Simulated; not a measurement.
## Equation of state of potassium, simple cubic

The calculation used DFT, PBE, plane waves (420 eV) with PAW, scalar-relativistic.

The cell is scaled uniformly from the relaxed one, with fractional coordinates and shape fixed. Energies are extrapolated to zero smearing, pressures are those at the given smearing. Magnetic state: spin not included.

```tsv
V (Å³/atom)	E − E₀ (meV/atom)	P (GPa)
69.766	11.9	0.46
72.937	4.9	0.28
76.109	1.1	0.13
79.280	0.0	0.01
82.451	1.1	-0.09
85.622	4.0	-0.18
88.793	8.4	-0.24
```

Task: Fit a third-order Birch-Murnaghan equation.

Result: V₀ = 79.20 Å³/atom, B₀ = 2.8 GPa, B₀′ = 3.8.

Run times: 7 timed runs behind this (PBE equation of state) needed 4 to 5.2 s of wall time each (median 4.8 s), on one thread (processor not recorded). The program was a development build.
